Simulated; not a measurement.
The calculation used an electronic-structure code, DFT PBE, scalar-relativistic, plane waves, PAW. All cells share a 420 eV cutoff and Γ-centred k meshes spaced about 0.3 Å⁻¹ or finer (0.25 for metals, 2π included). No spin polarisation.

Temperature and zero-point effects are left out.

Two relaxed structures of Si₇B:

1.

```yaml
crystal:
  lattice:
    - [5.26402, 0.00000, 0.00000]
    - [0.00000, 5.26402, 0.00000]
    - [0.00000, 0.00000, 5.26402]
  atoms:
    - { symbol: Si, position: [0.22687, 0.22687, 0.22687] }
    - { symbol: Si, position: [0.00000, 0.50000, 0.50000] }
    - { symbol: Si, position: [0.50000, 0.50000, 0.00000] }
    - { symbol: Si, position: [0.50000, 0.00000, 0.50000] }
    - { symbol: Si, position: [0.77313, 0.22687, 0.77313] }
    - { symbol: Si, position: [0.77313, 0.77313, 0.22687] }
    - { symbol: Si, position: [0.22687, 0.77313, 0.77313] }
    - { symbol: B, position: [0.00000, 0.00000, 0.00000] }
```

2.

```yaml
crystal:
  lattice:
    - [3.73603, 2.15700, 6.03121]
    - [-3.73603, 2.15700, 6.03121]
    - [0.00000, -4.31400, 6.03121]
  atoms:
    - { symbol: Si, position: [0.04713, 0.60216, 0.04713] }
    - { symbol: Si, position: [0.04713, 0.04713, 0.60216] }
    - { symbol: Si, position: [0.60216, 0.04713, 0.04713] }
    - { symbol: Si, position: [0.94591, 0.43099, 0.43099] }
    - { symbol: Si, position: [0.43099, 0.94591, 0.43099] }
    - { symbol: Si, position: [0.43099, 0.43099, 0.94591] }
    - { symbol: Si, position: [0.56437, 0.56437, 0.56437] }
    - { symbol: Si, position: [0.95287, 0.95287, 0.39784] }
    - { symbol: Si, position: [0.95287, 0.39784, 0.95287] }
    - { symbol: Si, position: [0.39784, 0.95287, 0.95287] }
    - { symbol: Si, position: [0.05409, 0.56901, 0.56901] }
    - { symbol: Si, position: [0.56901, 0.05409, 0.56901] }
    - { symbol: Si, position: [0.56901, 0.56901, 0.05409] }
    - { symbol: Si, position: [0.43563, 0.43563, 0.43563] }
    - { symbol: B, position: [0.94840, 0.94840, 0.94840] }
    - { symbol: B, position: [0.05160, 0.05160, 0.05160] }
```

Task: Which form is favoured at zero pressure, and by what margin per atom?

Result: Cell 1 is lower, by 50 meV/atom. Cell 1 has Si and B ordered on diamond sites, space group P-43m (No. 215), 18.2 Å³/atom and no gap on its mesh; cell 2 has Si and B ordered on diamond sites, space group R-3m (No. 166), 18.2 Å³/atom and no gap. Counting Si atoms around B (those within 1.25 times the shortest such distance or 1.15 times the sum of covalent radii), cell 1 has B 4 and cell 2 has B 3. Cell 1 holds Si–Si bonds in all directions (shortest 2.36 Å); cell 2 holds Si–Si bonds in all directions (shortest 2.32 Å) and B–B pairs (shortest 1.87 Å). Even the lower one lies +0.11 eV/atom against the reference forms of the elements (uncorrected), so neither is stable at this level. Both come from trial cells of a structure search.

With atoms moved at random, cell 1 came back. Cell 2 had no clear such test and can be a saddle point.

Dispersing boron among silicon neighbours is favoured over pairing it, by 50 meV/atom between these two orderings. Both keep the tetrahedral network and have the same volume per atom, so the preference probably lies in local bonding and strain rather than packing density. In cell 1 the four silicon neighbours can relax inwards evenly around the small boron atom. In cell 2 the silicon framework holds the B–B contact at 1.87 Å, long for a single bond between boron atoms. That link also joins two electron-deficient atoms.

Boron brings one valence electron fewer than silicon, which leaves the bonding states incompletely filled. Cell 1 has an odd electron count and must be gapless without spin polarisation. Cell 2 has an even count but still no gap, which suggests that pairing doesn't remove the holes. The positive energy against the elements fits boron's limited solubility in silicon. The comparison doesn't establish the best boron arrangement at this composition, since larger cells allow other separated orderings.

Wall-clock times, where recorded: PBE phonon run, 24 s on 3 threads; PBE cell relaxation (2 runs, 8 to 16 atoms), 11 to 51 s each on one thread. They ran on AMD EPYC 9R45 (Zen 5). Launch command of the longest: `dft run input.yaml --threads 1 --pin off --max-ram 2560MiB --backend cpu --events-out ev --progress --plain --runs-dir out`. Each time covers all that its run computed. The hosts were shared, so the times are rough. The program was a development build.
